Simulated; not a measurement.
# Calculated with an electronic-structure code: CaTl3, relaxation

Input:

```yaml
crystal:
  lattice:
    - [4.84117, 0.0, 0.0]
    - [0.0, 4.84117, 0.0]
    - [0.0, 0.0, 4.84117]
  atoms:
    - { symbol: Ca, position: [0.0, 0.0, 0.0] }
    - { symbol: Tl, position: [0.0, 0.5, 0.5] }
    - { symbol: Tl, position: [0.5, 0.0, 0.5] }
    - { symbol: Tl, position: [0.5, 0.5, 0.0] }
  symmetry: { tolerance: 0.0003 }
kpoints:
  mp_grid: { grid: [7, 7, 7], shift: [0, 0, 0] }
magnetization:
  spin_polarized: false
scf:
  occupations: { method: fermi_dirac, width: 0.1096 }
  lower_state_search: "off"
hamiltonian:
  pseudopotentials: { kind: paw }
  xc: pbesol
basis:
  ecutwfc: 420
  fft_grid_basis: typed
relax:
  max_steps: 60
  cell: { p_target: 5.0 }
  f_tol: 0.03
output:
  forces: true
  stress: true
  eigenvalues: true
  bader: true
  populations: true
  elf: true
  write_potential: true
  volumetric_format: npy
  dos:
    e_range: [-12, 8]
    de: 0.05
    projected: { site_lists: { Ca: [Ca], Tl: [Tl] } }
  write_density: true
checkpoint:
  read: saved_state
```

Launch command:

```bash
dft run input.yaml --threads 2 --pin off --max-ram 3584MiB --backend cpu --events-out ev --progress --plain --runs-dir out
```

Origin of the cell: a known structure type with other elements, at an estimated volume, so it need not be a known compound.

The saved state is a converged single point of the same cell.

Excerpt of the output:

```
SCF iter   1: F=—  HF=-35681.919951 eV  Δρ=8.18e-4  dr2=1.39e-3
SCF iter   2: F=—  HF=-35681.919878 eV  Δρ=5.83e-4  dr2=7.50e-4
SCF iter   3: F=—  HF=-35681.919799 eV  Δρ=1.63e-4  dr2=6.25e-5
SCF iter   4: F=—  HF=-35681.919800 eV  Δρ=3.90e-5  dr2=1.98e-6
SCF iter   5: F=—  HF=-35681.919800 eV  Δρ=1.15e-5  dr2=2.55e-7
SCF iter   6: F=-35681.919800 eV  HF=-35681.919800 eV  Δρ=3.02e-6  dr2=2.11e-8
relax step   1: F+E_penalty+E_count = -35681.919800 eV  Δ(F+E_penalty+E_count) = +0.000e0 eV  max|allowed force component| = 0.0 eV/Å  Δτ_max = 0.0000 Å  P = -1.558 GPa  Ω = 113.462 Å³  (6 SC […]
relax step   2: F+E_penalty+E_count = -35681.781671 eV  Δ(F+E_penalty+E_count) = +1.381e-1 eV  max|allowed force component| = 0.0 eV/Å  Δτ_max = 0.0000 Å  P = +5.427 GPa  Ω = 97.346 Å³  energ […]
relax step   3: F+E_penalty+E_count = -35681.808826 eV  Δ(F+E_penalty+E_count) = -2.715e-2 eV  max|allowed force component| = 0.0 eV/Å  Δτ_max = 0.0000 Å  P = +4.878 GPa  Ω = 98.197 Å³  energ […]
relax step   4: F+E_penalty+E_count = -35681.802990 eV  Δ(F+E_penalty+E_count) = +5.835e-3 eV  max|allowed force component| = 0.0 eV/Å  Δτ_max = 0.0000 Å  P = +4.998 GPa  Ω = 98.006 Å³  energ […]
relax step   5: F+E_penalty+E_count = -35681.800050 eV  Δ(F+E_penalty+E_count) = +2.941e-3 eV  max|allowed force component| = 0.0 eV/Å  Δτ_max = 0.0000 Å  P = +4.979 GPa  Ω = 98.006 Å³  stress off target by 2.06e-2 GPa […]
SCF 5 converged in 6 iterations: F = -35681.800050 eV  dr2 = 7.63e-12
basis re-selected at this cell: Δ(F+E_penalty+E_count) = +2.941e-3 eV, ΔP = -0.019 GPa vs the last step (what re-selecting the basis moved, of the pressure what is left beyond the Pulay corre […]
SCF converged after 6 iterations
Free energy (F): -35681.800050 eV
Harris-Foulkes:  -35681.800050 eV  (|F-HF|=0.00e0)
Internal energy: -35681.711011 eV  (E = F + TS)
E sigma→0 (E₀):  -35681.755530 eV
Entropy (-TS):   -0.089039 eV (-22.260 meV/atom)
Fermi energy:    11.828560 eV
--- Per-component energies (eV) ---
  E_band       = -27.720432
  E_kinetic    = 1287.495253
  E_local      = -3059.419820  (includes V_loc(G=0)·N_el)
  E_nonlocal   = 1021.256826
  E_hartree    = 1107.405878
  E_xc         = -825.028817
  E_vxc        = -601.284306  (∫ρ·V_xc dr)
  E_paw        = -30892.260148  (= ΣΔE_a)
  E_vpaw       = -890.580330  (= ΣTr[D̂ρ^β])
  E_aug_tail   = 0.000093  (compensation charges beyond the density's cutoff)
  E_ewald      = -4321.393866
  E_core_change = 0.233589  (= ΣΔE_core)
  E_smearing   = -0.089039  (= −TS)
  Σ components = -35681.800050   (vs F -35681.800050, Δ=0.00e0)
--- Forces (eV/Å), atoms counted from 1 ---
  atom   1  Ca    -0.000000    -0.000000     0.000000
  atom   2  Tl    -0.000000    -0.000000     0.000000
  atom   3  Tl     0.000000     0.000000     0.000000
  atom   4  Tl     0.000000    -0.000000    -0.000000
  max |Σ_I F_I| component: 0.0 eV/Å
--- Stress (GPa, compression-positive) ---
        4.979371       0.000000       0.000000
        0.000000       4.979371      -0.000000
        0.000000      -0.000000       4.979371
  P = ⅓ Tr σ = 4.9794 GPa (49.794 kbar)
--- Relaxed structure (4 steps of the walk, 4 accepted, 1 SCFs on fresh bases) ---
  F+E_penalty+E_count = -35681.800050 eV   max|allowed force component| = 0.0 eV/Å   (the final SCF, on the basis selected at the relaxed cell)
  cell:  # Å, volume = 98.0065 Å³
    - [4.610538, 0.0, 0.0]
    - [0.0, 4.610538, 0.0]
    - [0.0, 0.0, 4.610538]
  atoms:
    - { symbol: Ca, position: [0.0, 0.0, 0.0] }
    - { symbol: Tl, position: [0.0, 0.5, 0.5] }
    - { symbol: Tl, position: [0.5, 0.0, 0.5] }
    - { symbol: Tl, position: [0.5, 0.5, 0.0] }
--- Löwdin populations: 4 sites ---
  site symbol       q [e]
     0     Ca      8.2142
     1     Tl     13.4829
     2     Tl     13.4829
     3     Tl     13.4829
  spilling = 0.006879 (of n_electrons = 49.000000)
--- Bader charges: 4 sites ---
  site symbol  charge [e]  shift [e]
     0     Ca      1.2358     0.0000
     1     Tl     -0.4119     0.0000
     2     Tl     -0.4119     0.0000
     3     Tl     -0.4119     0.0000
  estimated error of the sums over rays = 1.3e-4 e
```

Before:

Space group Pm-3m (No. 221); the run's cell has a = 4.841 Å, b = 4.841 Å, c = 4.841 Å, α = 90.00°, β = 90.00°, γ = 90.00°. Shortest distances: Ca–Tl 3.42 Å, Tl–Tl 3.42 Å.

After:

Space group Pm-3m (No. 221); the run's cell has a = 4.611 Å, b = 4.611 Å, c = 4.611 Å, α = 90.00°, β = 90.00°, γ = 90.00°. Shortest distances: Ca–Tl 3.26 Å, Tl–Tl 3.26 Å.

| Item | Value |
| --- | --- |
| Enthalpy lowered by | 90.6 meV/atom |
| Volume change | -13.62 % |
| Final pressure | 4.98 GPa |
| Relaxation steps listed | 5 |
| Gap on the mesh | none (metal) |

Caveats: no moments, though an odd count or open d shells may carry them; no spin-orbit coupling, though heavy elements are present; the relaxation held the start's symmetry, so the end may be a saddle point.

Time: 10 s on 2 threads of Intel(R) Xeon(R) Platinum 8488C (Sapphire Rapids), with other jobs on the host, peak memory 0.49 GiB, from a saved density.
